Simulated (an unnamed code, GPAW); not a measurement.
# pentane-1,5-diamine between two Pd chains: relaxation, then transmission at several levels

Wanted: T(E) of pentane-1,5-diamine between two Pd chains at a relaxed geometry in two programs, beside the unrelaxed structure.

Calculated with GPAW 26.7.0 and the unnamed code; unnamed-code plane waves; relaxation of the junction with the lead ends held, in the first sound run; inputs show where later runs differ.

## 1. Set-up

The cell holds 37 atoms: 16 Pd, 2 N, 14 H and 5 C. Cell: a = 12.198 Å, b = 10.509 Å, c = 47.544 Å, α = 90.0°, β = 90.0°, γ = 90.0°. Regions: left lead, 8 atoms (8 Pd); channel, 21 atoms (2 N, 14 H and 5 C); right lead, 8 atoms (8 Pd). Vacuum lies along a and b. The structure is stacked along c, and the current runs across the ab planes.

## 2. Relaxing the atoms

Transmission follows bond lengths closely, so the atoms between the held lead ends are relaxed first, from a slightly shaken start that lets symmetry break.

File input.yaml:

```yaml
crystal:
  lattice:
    - [12.1981639502, 0.0, 0.0]
    - [0.0, 10.509008425, 0.0]
    - [0.0, 0.0, 47.5440789249]
  atoms:
    - { symbol: Pd, position: [0.5, 0.5, 0.0262913917] }
    - { symbol: Pd, position: [0.5, 0.5, 0.078874175] }
    - { symbol: Pd, position: [0.5, 0.5, 0.1314569583] }
    - { symbol: Pd, position: [0.5, 0.5, 0.1840397416] }
    - { symbol: Pd, position: [0.5, 0.5, 0.2366225249] }
    - { symbol: Pd, position: [0.5, 0.5, 0.2892053082] }
    - { symbol: Pd, position: [0.5022132096, 0.498691479, 0.3409589124] }
    - { symbol: Pd, position: [0.5016199922, 0.5027274482, 0.3947019136] }
    - { symbol: "N", position: [0.4572030947, 0.4454189031, 0.4351340943] }
    - { symbol: H, position: [0.4480307805, 0.3511067664, 0.4355297344] }
    - { symbol: H, position: [0.396336435, 0.4963234419, 0.4396206278] }
    - { symbol: H, position: [0.6223015475, 0.4233069028, 0.4494969577] }
    - { symbol: H, position: [0.5704617309, 0.5740154951, 0.4551604911] }
    - { symbol: C, position: [0.5492403809, 0.4744456837, 0.4559693537] }
    - { symbol: H, position: [0.4938731045, 0.330944787, 0.4837727927] }
    - { symbol: C, position: [0.51420132, 0.4304489611, 0.4859750658] }
    - { symbol: H, position: [0.4391303974, 0.4841534775, 0.4909346363] }
    - { symbol: H, position: [0.6759691742, 0.4078015103, 0.5005092385] }
    - { symbol: C, position: [0.605963914, 0.4601144652, 0.5056362143] }
    - { symbol: H, position: [0.6224308972, 0.5610459802, 0.5055614672] }
    - { symbol: H, position: [0.5506926703, 0.3177561168, 0.535151842] }
    - { symbol: C, position: [0.5739157185, 0.418523928, 0.5355727986] }
    - { symbol: H, position: [0.4979539481, 0.4661638256, 0.5419938236] }
    - { symbol: H, position: [0.7291088107, 0.3904321178, 0.553044373] }
    - { symbol: C, position: [0.6558274683, 0.4420226772, 0.557394675] }
    - { symbol: H, position: [0.6751739095, 0.5427150977, 0.5573439948] }
    - { symbol: "N", position: [0.622291141, 0.4089970564, 0.5859667228] }
    - { symbol: H, position: [0.6133053647, 0.3067754416, 0.5856525266] }
    - { symbol: H, position: [0.6852690208, 0.4207788731, 0.59996095] }
    - { symbol: Pd, position: [0.49574732, 0.5042134605, 0.6056207704] }
    - { symbol: Pd, position: [0.4987771767, 0.5007237118, 0.6578414019] }
    - { symbol: Pd, position: [0.5, 0.5, 0.7107946918] }
    - { symbol: Pd, position: [0.5, 0.5, 0.7633774751] }
    - { symbol: Pd, position: [0.5, 0.5, 0.8159602584] }
    - { symbol: Pd, position: [0.5, 0.5, 0.8685430417] }
    - { symbol: Pd, position: [0.5, 0.5, 0.921125825] }
    - { symbol: Pd, position: [0.5, 0.5, 0.9737086083] }
kpoints:
  mp_grid: { grid: [1, 1, 2] }
hamiltonian:
  xc: pbe
scf:
  occupations: { method: fermi_dirac, width: 0.1 }
relax:
  f_tol: 0.03
  max_steps: 80
  constraints: [{ sites: [0, 1, 2, 3, 4, 5, 31, 32, 33, 34, 35, 36] }]
```

The run is started by

```console
$ dft run input.yaml --threads 4 --pin off --max-ram 8192MiB --backend cpu --events-out ev --progress --plain --runs-dir out
```

Numbers of over 12 decimals in the logs are rounded to 6 here.

Output:

```text
Engine: dft, aarch64-unknown-linux-gnu
Pseudopotentials: kind: paw
Pseudopotential: Pd, paw, valence charge 18, recommended cutoff 420 eV (normal), Pd.paw
Pseudopotential: N, paw, valence charge 5, recommended cutoff 420 eV (normal), N.paw
Pseudopotential: H, paw, valence charge 1, recommended cutoff 420 eV (normal), H.paw
Pseudopotential: C, paw, valence charge 4, recommended cutoff 420 eV (normal), C.paw
Functional definition: PBE
  parameter kappa = 0.804
  parameter beta = 0.066725
  exchange = pbe_x(kappa = kappa, mu = beta*pi^2/3)
  correlation = pbe_c(beta = beta)
Crystal: 37 atoms, lattice volume = 6094.704 Å³
Basis set: ecut = 420 eV, 119185 PW (Γ), exchange–correlation on 180×144×640 points (8 copies of the dense FFT grid, shifted against one another)
Bands: 203, of which v1, the nominal top of the filled ones, is band 166 counted from 1 (165 counted from 0)
Symmetry: 1 space group operations
Space group: P1 (ITA 1), of the structure as read, at distance tolerance 1.8e-4 Å
k-points: 2
Non-local potential: Pd, projectors of the file, l = 0: 2, l = 1: 2, l = 2: 2, l = 3: 1
Non-local potential: N, projectors of the file, l = 0: 2, l = 1: 2, l = 2: 1
Non-local potential: H, projectors of the file, l = 0: 2, l = 1: 1
Non-local potential: C, projectors of the file, l = 0: 2, l = 1: 2, l = 2: 1
PAW form: soft (Blöchl's): semilocal exchange-correlation on the pseudo side does not see the compensation charge
PAW one-centre angular grid: Pd, 590 points (default); XC on 64 Gauss nodes
PAW one-centre angular grid: N, 110 points (default); XC on 64 Gauss nodes
PAW one-centre angular grid: H, 110 points (default); XC on 64 Gauss nodes
PAW one-centre angular grid: C, 110 points (default); XC on 64 Gauss nodes
Initial density: superposition of atomic densities (neutral atoms: chi_scale 0, normalization atom), corrected by the library's trained network
Initial wavefunctions: pseudopotential atomic-orbital guess
Functional: x = pbe(κ = 0.804, μ = 0.219515), c = pbe(β = 0.066725)
SCF iter   1: F=—  HF=-113775.220810 eV  |F-HF|=—  |Δ(HF+E_count)|=         —  Δρ=8.62e-3  dr2=4.04e1  ethr=1.77e-3  ⟨swp⟩=13.5  Hψ=2353  notcnv=0  defer=28
preconditioner: auto → LDOS  [metal: Δε(μ)=0.062 eV  Ē_g=5.425 eV  σ=0.100 eV  W_gap=0.15  n_scr=498 (ndim 8)  ℏωp=6.7 eV  f_vac=0.833  D(μ)=50.40/eV (n_scr^D=190)  β→1.0]
SCF iter   2: F=—  HF=-113774.241635 eV  |F-HF|=—  |Δ(HF+E_count)|=   9.79e-1  Δρ=3.71e-3  dr2=7.31e-1  ethr=1.77e-3  ⟨swp⟩=3.0  Hψ=505  notcnv=0  defer=35
SCF iter   3: F=—  HF=-113774.466835 eV  |F-HF|=—  |Δ(HF+E_count)|=   2.25e-1  Δρ=2.03e-3  dr2=2.94e-1  ethr=2.20e-4  ⟨swp⟩=3.0  Hψ=822  notcnv=0  defer=35
SCF iter   4: F=—  HF=-113774.441672 eV  |F-HF|=—  |Δ(HF+E_count)|=   2.52e-2  Δρ=6.83e-4  dr2=6.49e-2  ethr=8.86e-5  ⟨swp⟩=2.5  Hψ=656  notcnv=0  defer=35
SCF iter   5: F=—  HF=-113774.446066 eV  |F-HF|=—  |Δ(HF+E_count)|=   4.39e-3  Δρ=4.53e-4  dr2=2.09e-2  ethr=1.95e-5  ⟨swp⟩=2.0  Hψ=385  notcnv=0  defer=35
SCF iter   6: F=—  HF=-113774.445921 eV  |F-HF|=—  |Δ(HF+E_count)|=   1.45e-4  Δρ=2.23e-4  dr2=6.60e-3  ethr=6.29e-6  ⟨swp⟩=2.0  Hψ=446  notcnv=0  defer=35
SCF iter   7: F=—  HF=-113774.447173 eV  |F-HF|=—  |Δ(HF+E_count)|=   1.25e-3  Δρ=1.23e-4  dr2=1.83e-3  ethr=1.99e-6  ⟨swp⟩=2.0  Hψ=403  notcnv=0  defer=35
SCF iter   8: F=—  HF=-113774.447358 eV  |F-HF|=—  |Δ(HF+E_count)|=   1.85e-4  Δρ=5.48e-5  dr2=3.54e-4  ethr=5.50e-7  ⟨swp⟩=2.0  Hψ=422  notcnv=0  defer=35
SCF iter   9: F=—  HF=-113774.447622 eV  |F-HF|=—  |Δ(HF+E_count)|=   2.63e-4  Δρ=2.70e-5  dr2=8.62e-5  ethr=1.07e-7  ⟨swp⟩=2.0  Hψ=448  notcnv=0  defer=35
SCF iter  10: F=—  HF=-113774.447742 eV  |F-HF|=—  |Δ(HF+E_count)|=   1.20e-4  Δρ=1.53e-5  dr2=2.75e-5  ethr=6.78e-9  ⟨swp⟩=5.0  Hψ=1409  notcnv=0
SCF iter  11: F=-113774.447760 eV  HF=-113774.447754 eV  |F-HF|=5.76e-6  |Δ(HF+E_count)|=   1.19e-5  Δρ=9.13e-6  dr2=9.82e-6  ethr=6.78e-9  ⟨swp⟩=4.0  Hψ=1059  notcnv=0
SCF 1 converged in 11 iterations: F = -113774.447760 eV  dr2 = 9.82e-6
  greatest PAW one-centre occupation: 1.000 electrons in one spin orbital (limit 2), on the Pd atom at site 29 (counted from 0), in its partial waves of l = 0
relax step   1: F+E_penalty+E_count = -113774.44775994 eV  Δ(F+E_penalty+E_count) = +0.000e0 eV  max|allowed force component| = 5.320e0 eV/Å  Δτ_max = 0.0000 Å  (11 SCF iters, dr2 threshold 2.25e-5 eV, accepted)
Initial density: handed on by an earlier stage of this run
Initial wavefunctions: those handed on with the density
iter 1 solved again at ethr=6.25e-4 eV; its pass at ethr=3.10e-3 eV (dr2=2.08e0 eV) is discarded
SCF iter   1: F=—  HF=-113775.321902 eV  |F-HF|=—  |Δ(HF+E_count)|=         —  Δρ=5.61e-3  dr2=2.07e0  ethr=6.25e-4  ⟨swp⟩=2.0  Hψ=1560  notcnv=0  defer=30
preconditioner: auto → LDOS  [metal: Δε(μ)=0.030 eV  Ē_g=5.313 eV  σ=0.100 eV  W_gap=0.07  n_scr=498 (ndim 8)  ℏωp=6.7 eV  f_vac=0.834  D(μ)=49.64/eV (n_scr^D=170)  β→1.0]
SCF iter   2: F=—  HF=-113775.244309 eV  |F-HF|=—  |Δ(HF+E_count)|=   7.76e-2  Δρ=2.00e-3  dr2=2.95e-1  ethr=6.24e-4  ⟨swp⟩=3.0  Hψ=868  notcnv=0  defer=30
SCF iter   3: F=—  HF=-113775.195155 eV  |F-HF|=—  |Δ(HF+E_count)|=   4.92e-2  Δρ=9.75e-4  dr2=8.69e-2  ethr=8.89e-5  ⟨swp⟩=3.0  Hψ=909  notcnv=0  defer=31
SCF iter   4: F=—  HF=-113775.177540 eV  |F-HF|=—  |Δ(HF+E_count)|=   1.76e-2  Δρ=2.42e-4  dr2=5.81e-3  ethr=2.62e-5  ⟨swp⟩=3.0  Hψ=431  notcnv=0  defer=31
SCF iter   5: F=—  HF=-113775.178272 eV  |F-HF|=—  |Δ(HF+E_count)|=   7.32e-4  Δρ=1.13e-4  dr2=1.81e-3  ethr=1.75e-6  ⟨swp⟩=2.0  Hψ=606  notcnv=0  defer=31
SCF iter   6: F=—  HF=-113775.178785 eV  |F-HF|=—  |Δ(HF+E_count)|=   5.13e-4  Δρ=7.27e-5  dr2=6.94e-4  ethr=5.44e-7  ⟨swp⟩=2.0  Hψ=409  notcnv=0  defer=31
SCF iter   7: F=—  HF=-113775.178933 eV  |F-HF|=—  |Δ(HF+E_count)|=   1.48e-4  Δρ=3.48e-5  dr2=1.49e-4  ethr=2.09e-7  ⟨swp⟩=2.0  Hψ=415  notcnv=0  defer=31
SCF iter   8: F=-113775.179022 eV  HF=-113775.178994 eV  |F-HF|=2.85e-5  |Δ(HF+E_count)|=   6.05e-5  Δρ=1.88e-5  dr2=4.16e-5  ethr=3.01e-8  ⟨swp⟩=2.5  Hψ=1329  notcnv=0
smearing: bands 165 to 166 share 1.935 electrons (they would hold 2.000 with every lower band full and every higher one empty; bands counted from 0; each is filled to between 0.4527 and 0.5150 of a full level; at each k-point the levels lie within 2.5e-2 eV, against a smearing width of 0.1000 eV). The entropy term TS of this state is 1.5413 eV
SCF 2 converged in 8 iterations: F = -113775.179022 eV  dr2 = 4.16e-5
[...]
SCF iter   1: F=—  HF=-113775.900324 eV  |F-HF|=—  |Δ(HF+E_count)|=         —  Δρ=2.59e-3  dr2=3.20e-1  ethr=1.29e-3  ⟨swp⟩=5.0  Hψ=1018  notcnv=0  defer=31
preconditioner: auto → LDOS  [metal: Δε(μ)=0.036 eV  Ē_g=5.300 eV  σ=0.100 eV  W_gap=0.09  n_scr=498 (ndim 8)  ℏωp=6.7 eV  f_vac=0.833  D(μ)=53.11/eV (n_scr^D=206)  β→1.0]
SCF iter   2: F=—  HF=-113775.881460 eV  |F-HF|=—  |Δ(HF+E_count)|=   1.89e-2  Δρ=1.07e-3  dr2=1.00e-1  ethr=9.65e-5  ⟨swp⟩=3.0  Hψ=796  notcnv=0  defer=31
SCF iter   3: F=—  HF=-113775.855714 eV  |F-HF|=—  |Δ(HF+E_count)|=   2.57e-2  Δρ=3.17e-4  dr2=6.92e-3  ethr=3.01e-5  ⟨swp⟩=3.0  Hψ=704  notcnv=0  defer=31
SCF iter   4: F=—  HF=-113775.854506 eV  |F-HF|=—  |Δ(HF+E_count)|=   1.21e-3  Δρ=8.23e-5  dr2=6.85e-4  ethr=2.08e-6  ⟨swp⟩=2.0  Hψ=657  notcnv=0  defer=31
SCF iter   5: F=—  HF=-113775.854627 eV  |F-HF|=—  |Δ(HF+E_count)|=   1.20e-4  Δρ=5.56e-5  dr2=3.23e-4  ethr=2.06e-7  ⟨swp⟩=2.0  Hψ=472  notcnv=0  defer=31
SCF iter   6: F=—  HF=-113775.854622 eV  |F-HF|=—  |Δ(HF+E_count)|=   4.84e-6  Δρ=3.36e-5  dr2=1.46e-4  ethr=9.72e-8  ⟨swp⟩=2.0  Hψ=411  notcnv=0  defer=31
SCF iter   7: F=—  HF=-113775.854644 eV  |F-HF|=—  |Δ(HF+E_count)|=   2.25e-5  Δρ=2.11e-5  dr2=5.16e-5  ethr=4.41e-8  ⟨swp⟩=2.0  Hψ=379  notcnv=0  defer=31
SCF iter   8: F=—  HF=-113775.854702 eV  |F-HF|=—  |Δ(HF+E_count)|=   5.81e-5  Δρ=8.34e-6  dr2=7.10e-6  ethr=1.55e-8  ⟨swp⟩=2.0  Hψ=465  notcnv=0  defer=31
SCF iter   9: F=—  HF=-113775.854704 eV  |F-HF|=—  |Δ(HF+E_count)|=   1.94e-6  Δρ=4.85e-6  dr2=2.91e-6  ethr=2.14e-9  ⟨swp⟩=2.0  Hψ=451  notcnv=0  defer=31
SCF iter  10: F=—  HF=-113775.854706 eV  |F-HF|=—  |Δ(HF+E_count)|=   1.43e-6  Δρ=2.71e-6  dr2=8.48e-7  ethr=8.78e-10  ⟨swp⟩=2.0  Hψ=553  notcnv=0  defer=31
SCF iter  11: F=—  HF=-113775.854706 eV  |F-HF|=—  |Δ(HF+E_count)|=   5.47e-7  Δρ=1.19e-6  dr2=1.59e-7  ethr=2.56e-10  ⟨swp⟩=3.0  Hψ=663  notcnv=0  defer=31
SCF iter  12: F=-113775.854707 eV  HF=-113775.854707 eV  |F-HF|=7.27e-8  |Δ(HF+E_count)|=   2.95e-7  Δρ=6.78e-7  dr2=5.25e-8  ethr=3.01e-11  ⟨swp⟩=4.0  Hψ=1218  notcnv=0
SCF 40 converged in 12 iterations: F = -113775.854707 eV  dr2 = 5.25e-8
relax step  40: F+E_penalty+E_count = -113775.85470657 eV  Δ(F+E_penalty+E_count) = -1.718e-3 eV  max|allowed force component| = 2.951e-2 eV/Å  Δτ_max = 0.0934 Å  (12 SCF iters, accepted)
SCF converged after 12 iterations
Free energy (F): -113775.854707 eV
Harris-Foulkes:  -113775.854707 eV  (|F-HF|=7.27e-8)
Internal energy: -113774.161333 eV  (E = F + TS)
E sigma→0 (E₀):  -113775.008020 eV
Entropy (-TS):   -1.693373 eV (-45.767 meV/atom)
Fermi energy:    -3.617777 eV
--- Per-component energies (eV) ---
  E_band       = -9160.901668
  E_kinetic    = 9147.047834
  E_local      = -123991.968274  (includes V_loc(G=0)·N_el)
  E_nonlocal   = 3765.016962
  E_hartree    = 55626.894936
  E_xc         = -3137.228471
  E_vxc        = -3928.997277  (∫ρ·V_xc dr)
  E_paw        = -60796.209833  (= ΣΔE_a)
  E_vpaw       = -5405.779624  (= ΣTr[D̂ρ^β])
  E_aug_tail   = -0.015547  (compensation charges beyond the density's cutoff)
  E_ewald      = 5612.301059
  E_smearing   = -1.693373  (= −TS)
  E_closure    = -0.000000  (closes the sum)
  Σ components = -113775.854707   (vs F -113775.854707, Δ=0.00e0)
--- Forces (eV/Å), atoms counted from 1 ---
  atom   1  Pd    -0.00044377     0.00268646    -0.00852678
  atom   2  Pd    -0.00016078     0.00056978     0.00123591
  atom   3  Pd     0.00071170    -0.00512858     0.01928727
  atom   4  Pd     0.00389292    -0.02873246    -0.01889360
  atom   5  Pd     0.00862847    -0.06277609     0.03451685
  atom   6  Pd    -0.00629493     0.09510276    -0.10499440
  atom   7  Pd    -0.00137393     0.00269242    -0.00306100
  atom   8  Pd    -0.00053896    -0.00208320     0.00263119
  atom   9  N      0.00316995     0.00238398     0.01348039
  atom  10  H     -0.00163192     0.00965609     0.00139799
  atom  11  H      0.00110136     0.00461606    -0.00116355
  atom  12  H     -0.00222260    -0.00205425    -0.00010728
  atom  13  H     -0.00119061    -0.00409527    -0.00157154
  atom  14  C     -0.00550644    -0.02532621    -0.00185017
  atom  15  H      0.00020132     0.00453389     0.00149887
  atom  16  C      0.01058380     0.02951334     0.01010026
  atom  17  H     -0.00056674     0.00128432    -0.00068448
  atom  18  H     -0.00623718    -0.00378420     0.00063978
  atom  19  C     -0.00985034    -0.02767276    -0.01124867
  atom  20  H      0.00208464    -0.00965671    -0.00081804
  atom  21  H     -0.00746202     0.01365277     0.00025109
  atom  22  C      0.00720104     0.01759663     0.01026461
  atom  23  H      0.01157882     0.00621234    -0.00068273
  atom  24  H     -0.01687135    -0.00655981    -0.00021304
  atom  25  C     -0.00575801    -0.01401467    -0.01047688
  atom  26  H      0.00999029    -0.01763358    -0.00031700
  atom  27  N     -0.00354126    -0.01532595    -0.01379308
  atom  28  H      0.01976451     0.00967227     0.00080976
  atom  29  H     -0.00958632     0.01979915    -0.00111868
  atom  30  Pd    -0.00065613     0.00099994     0.00145476
  atom  31  Pd    -0.00662878     0.01237827     0.00873430
  atom  32  Pd    -0.01683543     0.08500676     0.09121380
  atom  33  Pd     0.01601934    -0.06338771    -0.02120625
  atom  34  Pd     0.00752719    -0.02894256     0.01633285
  atom  35  Pd     0.00148916    -0.00476382    -0.02018771
  atom  36  Pd    -0.00010178     0.00082087    -0.00140035
  atom  37  Pd    -0.00045154     0.00276947     0.00846181
  max |Σ_I F_I| component: 3.37e-5 eV/Å
--- Relaxed structure (40 steps of the walk, 39 accepted, 0 SCFs on fresh bases) ---
  F+E_penalty+E_count = -113775.85470657 eV   max|allowed force component| = 2.951e-2 eV/Å
  atoms:
    - { symbol: Pd, position: [0.500000, 0.5, 0.0262913917] }
    - { symbol: Pd, position: [0.500000, 0.5, 0.078874175] }
    - { symbol: Pd, position: [0.500000, 0.5, 0.1314569583] }
    - { symbol: Pd, position: [0.500000, 0.5, 0.184040] }
    - { symbol: Pd, position: [0.500000, 0.5, 0.2366225249] }
    - { symbol: Pd, position: [0.500000, 0.5, 0.2892053082] }
    - { symbol: Pd, position: [0.515811, 0.344531, 0.327742] }
    - { symbol: Pd, position: [0.512109, 0.428046, 0.377072] }
    - { symbol: N, position: [0.500203, 0.358257, 0.420268] }
    - { symbol: H, position: [0.552398, 0.281966, 0.420050] }
    - { symbol: H, position: [0.422707, 0.320902, 0.420837] }
    - { symbol: H, position: [0.603618, 0.472229, 0.445009] }
    - { symbol: H, position: [0.464275, 0.517324, 0.445403] }
    - { symbol: C, position: [0.519620, 0.434939, 0.446200] }
    - { symbol: H, position: [0.557384, 0.276204, 0.473554] }
    - { symbol: C, position: [0.502509, 0.359661, 0.473640] }
    - { symbol: H, position: [0.418160, 0.321788, 0.473918] }
    - { symbol: H, position: [0.606822, 0.473995, 0.500721] }
    - { symbol: C, position: [0.522269, 0.436934, 0.500737] }
    - { symbol: H, position: [0.468034, 0.520873, 0.500849] }
    - { symbol: H, position: [0.557384, 0.274745, 0.527487] }
    - { symbol: C, position: [0.502928, 0.358617, 0.527688] }
    - { symbol: H, position: [0.418347, 0.321316, 0.527499] }
    - { symbol: H, position: [0.605690, 0.468523, 0.556466] }
    - { symbol: C, position: [0.521241, 0.432500, 0.555278] }
    - { symbol: H, position: [0.466777, 0.515693, 0.556301] }
    - { symbol: N, position: [0.501321, 0.354984, 0.581052] }
    - { symbol: H, position: [0.423218, 0.319227, 0.580512] }
    - { symbol: H, position: [0.552329, 0.277568, 0.580982] }
    - { symbol: Pd, position: [0.515709, 0.420910, 0.624566] }
    - { symbol: Pd, position: [0.533368, 0.340179, 0.673882] }
    - { symbol: Pd, position: [0.500000, 0.5, 0.710795] }
    - { symbol: Pd, position: [0.500000, 0.5, 0.763377] }
    - { symbol: Pd, position: [0.500000, 0.5, 0.815960] }
    - { symbol: Pd, position: [0.500000, 0.5, 0.8685430417] }
    - { symbol: Pd, position: [0.500000, 0.5, 0.921125825] }
    - { symbol: Pd, position: [0.500000, 0.5, 0.9737086083] }
```

The job ended after 63 min (4 threads of Arm Neoverse N1, shared host; peak memory 6.8 GiB).

Relaxation path (22 of 40):

```csv
step,energy less that of the first step (eV),largest force component (eV/Å)
1,0.0000,5.3202
3,-0.9030,0.3306
5,-1.0000,0.0831
7,-1.0739,0.0635
8,-1.1075,0.0905
10,-1.1507,0.2368
12,-1.1671,0.1293
14,-1.1756,0.1038
16,-1.1843,0.1895
18,-1.2030,0.3788
20,-1.2525,0.8054
21,-1.2934,0.8729
23,-1.3637,0.0199
25,-1.3734,0.1389
27,-1.3867,0.2282
29,-1.3948,0.0576
31,-1.3983,0.0813
33,-1.4000,0.0211
34,-1.3995,0.1680
36,-1.4032,0.0186
38,-1.4042,0.0723
40,-1.4069,0.0295
```

Relaxation step 34 was tried and not accepted.

The atoms that moved most (Å):

```csv
atom,dx,dy,dz,length
H26,-2.542,-0.284,-0.050,2.558
H29,-1.622,-1.505,-0.902,2.389
H28,-2.319,0.131,-0.244,2.335
H11,0.322,-1.844,-0.893,2.074
H20,-1.883,-0.422,-0.224,1.943
H23,-0.971,-1.522,-0.689,1.933
H17,-0.256,-1.706,-0.809,1.906
Pd31,0.422,-1.687,0.763,1.899
```

This step gave:

```yaml
free_energy: -113775.8547 eV
smearing_term_ts: 1.693 eV
symmetry_operations: 1
```

The relaxation lowered the energy of the cell by 1.41 eV.

(Part 1 of 4 ends here.)

[Logs are printed without paths, hosts, clocks, repeated set-up lines and the standing remarks that a program may print on its own settings, such as how far it seeks lower states.]

[Hosts, paths, dates, database ids (printed as entryN), source tags and the programs' standing remarks are cut or masked in the printed files.]
